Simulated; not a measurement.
**Na started on a Zn site and an O vacancy, 8.14 Å apart on the ideal sites in wurtzite ZnO, 95 atoms, charge 0**

All numbers come from an electronic-structure code (PAW, plane waves, no spin–orbit coupling) at the single k point (¼, ¼, ¼) without its symmetry partners. The atoms were relaxed with PBEsol in a fixed cell; other functionals are single points on those atoms unless said otherwise. The valence top and gap of the host come from its small cell on a dense mesh, with the band extrema sought between the mesh points, lined up by the mean potential, PBEsol gap 0.70 eV, r²SCAN gap 1.24 eV.

Cell: a = 9.690 Å, b = 11.189 Å, c = 10.429 Å, α = 90.00°, β = 90.00°, γ = 90.00°.

Nearest atoms after relaxation, from the placed atom (for vacancies from the middle of the vacant sites): O at 2.17 Å, O at 2.17 Å, O at 2.18 Å, O at 2.20 Å, Zn at 3.20 Å, Zn at 3.22 Å, Zn at 3.22 Å, Zn at 3.22 Å.

Chemical potentials μ are those of reference phases of the elements at zero temperature by the same functional (the usual solids, diamond for C, grey Sn, and the molecules H2, N2, O2, F2, Cl2, Br2 and S8).

```tsv
functional	E(defect) − E(host) − Σ nμ + q·E_VBM (eV)	monopole (eV)	alignment (eV)	formation energy at E_F = VBM (eV)	moment (μB)	wall time, shared host
PBEsol	4.85	0.00	0.00	4.85	1.0	6.6 s on NVIDIA GB200 (relaxation)
r²SCAN	5.25	0.00	0.00	5.25	1.0	7.9 s on NVIDIA GB200
```

r²SCAN one-electron levels near the gap (the ten most localised at most), from the host's valence top:

| level (eV) | spin | filling | atoms sharing it | element of the atom with most weight |
| --- | --- | --- | --- | --- |
| -0.25 | up | 1.00 | 29.7 | spread |
| -0.25 | down | 1.00 | 29.7 | spread |
| -0.12 | up | 1.00 | 49.7 | spread |
| -0.11 | down | 1.00 | 50.0 | spread |
| -0.02 | up | 1.00 | 30.3 | spread |
| -0.01 | down | 1.00 | 31.0 | spread |
| 0.50 | up | 1.00 | 15.2 | Zn |
| 1.23 | down | 0.00 | 16.5 | Zn |

The charge may sit partly in a band of the host, at the cell's one k point and not at the band edge; then the formation energy is too high and the charge correction doesn't apply as it stands.

All elements are taken at their own reference at once; growth conditions shift these energies, within the limits that competing phases set.

One k point and a cell of this size can leave errors of several tenths of an eV in such numbers.
